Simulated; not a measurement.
input.yaml

```yaml
crystal:
  lattice:
    - [4.8372848588, 0.0, 0.0]
    - [-2.4186424294, 4.189211573, 0.0]
    - [0.0, 0.0, 2.6625342651]
  atoms:
    - { symbol: Nb, position: [1.0, 1.0, 0.0] }
    - { symbol: Nb, position: [0.3333333333, 0.6666666667, 0.5] }
    - { symbol: Nb, position: [0.6666666667, 0.3333333333, 0.5] }
hamiltonian:
  xc: revpbe
  pseudopotentials:
    kind: paw
    paw:
      Nb: "pseudopotentials/Nb.paw"
basis:
  ecutwfc: 420
  fft_grid_basis: typed
kpoints:
  mp_grid: { grid: [9, 9, 13], shift: [0, 0, 0] }
magnetization:
  spin_polarized: false
scf:
  occupations: { method: fermi_dirac, width: 0.1 }
  lower_state_search: "off"
output:
  stress: true
```

Output

```
Engine: dft, aarch64-unknown-linux-gnu
Pseudopotentials: kind: paw
Pseudopotential: Nb, paw, valence charge 13, recommended cutoff 420 eV (normal) 
Functional definition: revPBE
  parameter kappa = 1.245
  parameter beta = 0.06672455060314922
  exchange = pbe_x(kappa = kappa, mu = beta*pi^2/3)
  correlation = pbe_c(beta = beta)
Crystal: 3 atoms, lattice volume = 53.955 Å³
Basis set: ecut = 420 eV, 1071 PW (Γ)
Bands: 24, of which v1, the nominal top of the filled ones, is band 20 counted from 1 (19 counted from 0)
Symmetry: 24 space group operations
Space group: P6/mmm (ITA 191), of the structure as read, at distance tolerance 3.8e-5 Å
k-points: 84 of 1053
Non-local potential: Nb, projectors of the file, l = 0: 3, l = 1: 2, l = 2: 2, l = 3: 1
PAW form: soft (Blöchl's): semilocal exchange-correlation on the pseudo side does not see the compensation charge
PAW frozen core: Nb, regenerated for the run's functional, and the local potential with it (the file was generated under x = pbe(κ = 0.804, μ = 0.2195149727645171), c = pbe(β = 0.06672455060314922))
PAW one-centre angular grid: Nb, 590 points (default); XC on 64 Gauss nodes
Initial density: superposition of atomic densities (neutral atoms: chi_scale 0, normalization atom), corrected by the library's trained network
Initial wavefunctions: pseudopotential atomic-orbital guess
Functional: x = revpbe(κ = 1.245, μ = 0.2195149727645171), c = pbe(β = 0.06672455060314922)
SCF iter   1: F=—  HF=-13670.998019 eV  |F-HF|=—  |Δ(HF+E_count)|=         —  Δρ=7.17e-3  dr2=2.46e-2  ethr=1.77e-3  ⟨swp⟩=5.0  Hψ=7991  notcnv=0
SCF iter   2: F=—  HF=-13670.996211 eV  |F-HF|=—  |Δ(HF+E_count)|=   1.81e-3  Δρ=4.34e-3  dr2=1.16e-2  ethr=6.32e-5  ⟨swp⟩=1.2  Hψ=2719  notcnv=0
SCF iter   3: F=—  HF=-13670.995182 eV  |F-HF|=—  |Δ(HF+E_count)|=   1.03e-3  Δρ=4.91e-4  dr2=2.33e-4  ethr=2.97e-5  ⟨swp⟩=2.0  Hψ=2444  notcnv=0
SCF iter   4: F=—  HF=-13670.995151 eV  |F-HF|=—  |Δ(HF+E_count)|=   3.08e-5  Δρ=1.25e-4  dr2=8.10e-6  ethr=5.97e-7  ⟨swp⟩=2.0  Hψ=2662  notcnv=0
SCF iter   5: F=—  HF=-13670.995153 eV  |F-HF|=—  |Δ(HF+E_count)|=   1.33e-6  Δρ=2.57e-5  dr2=3.67e-7  ethr=2.08e-8  ⟨swp⟩=2.2  Hψ=3023  notcnv=0
SCF iter   6: F=-13670.995153 eV  HF=-13670.995153 eV  |F-HF|=8.19e-11  |Δ(HF+E_count)|=   4.38e-8  Δρ=3.75e-6  dr2=3.50e-9  ethr=2.56e-10  ⟨swp⟩=4.0  Hψ=6203  notcnv=0
SCF 1 converged in 6 iterations: F = -13670.995153 eV  dr2 = 3.50e-9
SCF converged after 6 iterations
Free energy (F): -13670.995153 eV
Harris-Foulkes:  -13670.995153 eV  (|F-HF|=8.19e-11)
Internal energy: -13670.897069 eV  (E = F + TS)
E sigma→0 (E₀):  -13670.946111 eV
Entropy (-TS):   -0.098084 eV (-32.695 meV/atom)
Fermi energy:    18.069988 eV
--- Per-component energies (eV) ---
  E_band       = -199.917049
  E_kinetic    = 1187.544643
  E_local      = -2096.623293  (includes V_loc(G=0)·N_el)
  E_nonlocal   = 358.719649
  E_hartree    = 656.309424
  E_xc         = -528.199221
  E_vxc        = -640.282214  (∫ρ·V_xc dr)
  E_paw        = -9234.801192  (= ΣΔE_a)
  E_vpaw       = -321.893825  (= ΣTr[D̂ρ^β])
  E_aug_tail   = 0.000021  (compensation charges beyond the density's cutoff)
  E_ewald      = -4013.661423
  E_core_change = -0.185676  (= ΣΔE_core)
  E_smearing   = -0.098084  (= −TS)
  E_closure    = -0.000000  (closes the sum)
  Σ components = -13670.995153   (vs F -13670.995153, Δ=0.00e0)
--- Stress (GPa, compression-positive) ---
        7.108876      -0.000000       0.000000
        0.000000       7.108876       0.000000
        0.000000       0.000000       6.782009
  P = ⅓ Tr σ = 6.9999 GPa (69.999 kbar)
```

Launched by

```sh
dft run input.yaml --threads 2 --pin off --max-ram 5120MiB --backend cpu --events-out ev --progress --plain --runs-dir out
```

On 2 threads of Arm Neoverse V1 (shared host) this took about 2.4 s of wall time and 4.7 s of CPU time.
